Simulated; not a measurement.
Rb2Te in the antifluorite structure, relaxed with r2SCAN. Space group Fm-3m (No. 225), cubic; a = 8.552 Å in the conventional setting, 52.13 Å³ an atom. Te is surrounded by 8 Rb at 3.70 Å; Rb is surrounded by 4 Te at 3.70 Å.

The axes x, y and z are those of this cell:
```
CELL_PARAMETERS angstrom
0.00000 4.27617 4.27617
4.27617 0.00000 4.27617
4.27617 4.27617 0.00000
ATOMIC_POSITIONS crystal
Te 0.00000 0.00000 0.00000
Rb 0.25000 0.25000 0.25000
Rb 0.75000 0.75000 0.75000
```

Unstrained: PBE gives an indirect gap of 1.915 eV, from X to Γ; the least direct gap is 2.116 eV at Γ. The r2SCAN gap is indirect, 2.292 eV (X to Γ), below the direct gap of 2.489 eV at Γ. With HSE06 the valence top lies at X and the conduction bottom at Γ, 2.661 eV higher; the smallest vertical gap, at Γ, is 2.856 eV. Meshes: PBE 6×6×6, r2SCAN 6×6×6, HSE06 4×4×4. Strains are changes of length per length. After each strain the atoms were relaxed again with r2SCAN within the symmetry that the strain leaves, so tilts or polar shifts that break it weren't tested; points keep the names that they have in the unstrained zone. The values are computed, spin-unpolarised, and not measurements.

(1) One strain changed the r2SCAN stress by xx +2.78, yy +2.78, zz +2.78 GPa (compression positive) and the gap by +0.264 eV (PBE), +0.257 eV (r2SCAN), +0.300 eV (HSE06). Which kind of strain was it, and roughly how large?

(2) Estimate what uniaxial -2.52 % along [111], other directions held does to the gap.

(3) Estimate what epitaxial +2.93 % in the plane normal to [111], free normal strain -2.34 % does to the gap.

Answers

(1) Isotropic -5.08 % on every length. The pattern of the stress gives the kind; the size needs the stiffness, so it is an estimate.

(2) PBE: the gap goes from 1.915 to 1.944 eV (+0.029 eV). r2SCAN: the gap goes from 2.292 to 2.320 eV (+0.028 eV). HSE06: the gap goes from 2.661 to 2.696 eV (+0.035 eV). The r2SCAN energy rises by 2.1 meV an atom.

(3) PBE: the gap goes from 1.915 to 1.824 eV (-0.091 eV). r2SCAN: the gap goes from 2.292 to 2.202 eV (-0.090 eV). HSE06: the gap goes from 2.661 to 2.561 eV (-0.100 eV). The r2SCAN energy rises by 5.4 meV an atom.

No spin-orbit coupling is included; it can move band edges with weight on the heavy atoms by tenths of an eV.

The meshes of the hybrids are coarse, so their gaps aren't converged to the digits shown.

Wall-clock times with 3 atoms in the input: PBE single point (4 runs), 1.1 to 2.1 s each; r2SCAN single point (4 runs), 2.8 to 5 s each; HSE06 single point (4 runs), 32 to 72 s each. They ran on 2 to 4 threads (processor not recorded). Launch command of the longest: `dft run input.yaml --threads 2 --pin off --max-ram 2211MiB --backend cpu --events-out ev --progress --plain --runs-dir out`. This isn't a like-for-like benchmark. The program was a development build.
